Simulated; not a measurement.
**Two states of FeF₂**

```
CELL_PARAMETERS angstrom
5.02761 0.00000 0.00000
0.00000 5.02761 0.00000
0.00000 0.00000 3.30491
ATOMIC_POSITIONS crystal
Fe 0.00000 0.00000 0.00000
Fe 0.50000 0.50000 0.50000
F 0.30400 0.30400 0.00000
F 0.69600 0.69600 0.00000
F 0.80400 0.19600 0.50000
F 0.19600 0.80400 0.50000
```

Single point with PBE, with U_eff = 6.85 eV on Fe d (all-electron-ortho-atomic projectors). Cutoff 420 eV, PAW datasets, 5×5×7 Γ-centred k mesh, fermi-dirac filling (width 0.1 eV).

State A: Fe1 up, Fe2 up (collinear spin). State B: Fe1 up, Fe2 down (collinear spin).

Question: Compare the two self-consistent states.

Answer: State B is lower by 2.1 meV an atom at zero smearing.

```csv
state,free energy (meV/atom),largest moment in a small sphere (μB),net moment (μB/cell),gap on mesh (eV),pressure (GPa),largest force (eV/Å)
A,2.1,3.57,8.00,3.92,-4.2,0.20
B,0.0,3.56,0.00,4.33,-4.3,0.20
```

Origin: a known structure type with other elements, at an estimated volume, so it need not be a known compound. Caveats: gaps of Fe, Co and Ni magnets come out low on these datasets; an odd or shifted mesh can miss the band edges, so this level's true gap may be smaller.

Run times: of two timed runs behind this (inputs of 6 atoms), the shorter needed 50 s of wall time and the longer 68 s, on one thread (processor not recorded). The program was a development build.
